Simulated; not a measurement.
# Si started on a Ga site in wurtzite GaN, 96 atoms, charge +1

All numbers come from an electronic-structure code (PAW, plane waves, no spin–orbit coupling) at the single k point (¼, ¼, ¼) without its symmetry partners. The atoms were relaxed with PBEsol in a fixed cell; other functionals are single points on those atoms unless said otherwise. The valence top and gap of the host come from its small cell on a dense mesh, with the band extrema sought between the mesh points, lined up by the mean potential, PBEsol gap 1.87 eV, HSE06 (atoms relaxed with HSE06) gap 3.19 eV. The charge correction uses an assumed dielectric constant of 9.5.

Cell: a = 9.548 Å, b = 11.025 Å, c = 10.371 Å, α = 90.00°, β = 90.00°, γ = 90.00°.

Nearest atoms after relaxation, from the placed atom (for vacancies from the middle of the vacant sites): N at 1.78 Å, N at 1.79 Å, N at 1.79 Å, N at 1.79 Å, Ga at 3.16 Å, Ga at 3.16 Å, Ga at 3.17 Å, Ga at 3.17 Å.

Chemical potentials μ are those of reference phases of the elements at zero temperature by the same functional (the usual solids, diamond for C, grey Sn, and the molecules H2, N2, O2, F2, Cl2, Br2 and S8).

```csv
functional,E(defect) − E(host) − Σ nμ + q·E_VBM (eV),monopole (eV),alignment (eV),formation energy at E_F = VBM (eV),moment (μB),"wall time, shared host"
PBEsol,-2.81,0.21,-0.04,-2.64,0 (no spin),6.8 s on NVIDIA GB200 (relaxation)
HSE06 (atoms relaxed with HSE06),-3.50,0.21,-0.03,-3.32,0 (no spin),46 s on NVIDIA GB200 (relaxation)
```

HSE06 (atoms relaxed with HSE06) one-electron levels near the gap (the ten most localised at most), from the host's valence top, not corrected for the charge's images:

```tsv
level (eV)	spin	filling	atoms sharing it	element of the atom with most weight
-0.28	both	2.00	56.7	spread
-0.18	both	2.00	56.8	spread
```

All elements are taken at their own reference at once; growth conditions shift these energies, within the limits that competing phases set.

One k point and a cell of this size can leave errors of several tenths of an eV in such numbers.
